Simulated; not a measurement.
Method: DFT PBE, scalar-relativistic, plane waves, PAW. Settings: cutoff 420 eV, Γ-centred meshes spaced at most about 0.3 Å⁻¹, and about 0.25 Å⁻¹ or finer for metals (2π included), Gaussian smearing. No spin polarisation.

Each guess is relaxed in cell and atoms at zero pressure, on a coarse mesh first where it starts far from rest and then on a converged one. The steps can't lower the symmetry of the start, but it can rise. Energies are static (0 K, no zero-point motion).

Two unrelaxed guesses for Sc₂SbP₃:

A.

```
Sc Sb P
1.0
     4.35576    0.00000    0.00000
    -2.17788    3.77220    0.00000
     0.00000    0.00000    8.55606
Sc Sb P
2 1 3
Direct
  0.33333 0.66667 0.24782
  0.33333 0.66667 0.75218
  0.66667 0.33333 0.00000
  0.66667 0.33333 0.50000
  0.00000 0.00000 0.00000
  0.00000 0.00000 0.50000
```

B.

```
Sc Sb P
1.0
     4.21761    0.00000    0.00000
    -2.10881    3.65256    0.00000
     0.00000    0.00000    7.88302
Sc Sb P
2 1 3
Direct
  0.66667 0.33333 0.23545
  0.66667 0.33333 0.76455
  0.00000 0.00000 0.00000
  0.00000 0.00000 0.50000
  0.33333 0.66667 0.00000
  0.33333 0.66667 0.50000
```

Task: Do they relax into the same structure? If not, which is lower?

Result: Yes. Both fall into one structure. A: P-6m2 at 23.4 Å³/atom → P-6m2 at 19.7 Å³/atom; B: P-6m2 at 20.2 Å³/atom → P-6m2 at 19.7 Å³/atom. Conventional cell: a = 4.387 Å, c = 7.090 Å. Sc has 6 P at 2.96 Å, 1 Sc at 3.05 Å, 3 P at 3.24 Å and 3 Sb at 3.24 Å; Sb has 3 P at 2.53 Å and 6 Sc at 3.24 Å; P on its first site has 3 P at 2.53 Å and 6 Sc at 2.96 Å; P on its second site is surrounded by 3 Sb at 2.53 Å and 6 Sc at 3.24 Å; 1 more site not described.

Space group P-6m2 (No. 187). a = 4.387 Å, b = 4.387 Å, c = 7.090 Å, α = 90.00°, β = 90.00°, γ = 120.00°
```csv
atom,site,symmetry,x,y,z
Sc,2h,3m.,0.3333,0.6667,0.2851
Sb,1e,-6m2,0.6667,0.3333,0.0000
P,1f,-6m2,0.6667,0.3333,0.5000
P,1a,-6m2,0.0000,0.0000,0.0000
P,1b,-6m2,0.0000,0.0000,0.5000
```

Ends held by symmetry can be saddle points. This end isn't the lowest form computed: that has space group P-4m2 (No. 115) and lies 0.38 eV/atom below it. These runs have no spin–orbit coupling, which can matter for Sb. Some structure types and database cells were kept out of the candidates from the start, so a known form may be missing.
